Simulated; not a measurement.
The calculation used DFT PBE, scalar-relativistic, plane waves, PAW. Cutoff 420 eV, Γ-centred meshes of about 0.25 Å⁻¹ or finer for metals and 0.3 Å⁻¹ for insulators (2π included), Gaussian smearing. No spin polarisation.

All energies are static (0 K, no zero-point motion).

Two forms of B₃N were relaxed alike.

1.

```xyz
4
Lattice="2.4627 0.0000 0.0000 0.0000 2.4627 0.0000 0.0000 0.0000 4.4461" Properties=species:S:1:pos:R:3 pbc="T T T"
B     1.2314    0.0000    3.1298
B     0.0000    0.0000    0.0000
B     0.0000    1.2314    1.3163
N     1.2314    1.2314    2.2231
```

2.

```xyz
8
Lattice="4.2221 0.0000 0.0000 -2.1111 3.6565 0.0000 0.0000 0.0000 4.6215" Properties=species:S:1:pos:R:3 pbc="T T T"
B     0.0000    1.0196    0.7255
B     1.2281    3.1467    0.7255
B    -1.2281    3.1467    0.7255
B     3.3392    0.5098    3.8959
B     2.1111    2.6369    3.8959
B     0.8830    0.5098    3.8959
N     0.0000    2.4376    1.1154
N     2.1111    1.2188    3.5060
```

Problem. Which form is favoured at zero pressure, and by what margin per atom?

Solution. Cell 1 is lower, by 0.32 eV/atom. Cell 1 has space group P-4m2 (No. 115), 6.7 Å³/atom and no gap on its mesh; cell 2 has space group P-3m1 (No. 164), 8.9 Å³/atom and no gap. Counting B atoms around N (those within 1.25 times the shortest such distance or 1.15 times the sum of covalent radii, 1.27 where that leaves under three), cell 1 has N 4 and cell 2 has N 3. Cell 1 holds B–B nets (shortest 1.80 Å); cell 2 holds B–B units of three or more atoms (shortest 1.77 Å). In cell 1, B on a site of symmetry 2mm is surrounded by 2 N at 1.53 Å and 2 B at 1.80 Å; B on a site of symmetry -4m2 is surrounded by 4 B at 1.80 Å; around N lie 4 B at 1.53 Å. In cell 2, B has 1 N at 1.47 Å and 4 B at 1.77 Å; around N lie 3 B at 1.47 Å. Both come from trial cells of a structure search.

Weakly bound directions are ill-defined at this level, which has no dispersion term (P-3m1), and this can change margins and order among such cells. Trial moments fell under 0.15 μB along the way in P-4m2 and P-3m1; another start might hold them. Cell 1 has imaginary phonons (to 290i cm⁻¹), so it is a saddle point at this level. A kick in its own cell came back all the same. Other cells relaxed within their symmetry can be saddle points.

Wall times, where recorded: PBE single point (4 runs, 4 to 8 atoms), 7.2 to 13 s each on one thread; PBE cell relaxation (2 runs, 4 to 8 atoms), 33 s to 2.1 min each on one thread; PBE phonon run, 8.9 min on 3 threads. They ran on Arm Neoverse V1. Launch command of the longest: `dft run input.yaml --threads 3 --pin off --max-ram 7680MiB --backend cpu --events-out ev --progress --plain --runs-dir out`. The times give a sense of scale, and aren't a controlled comparison. The hosts were shared, so the times are rough. The program was a development build.
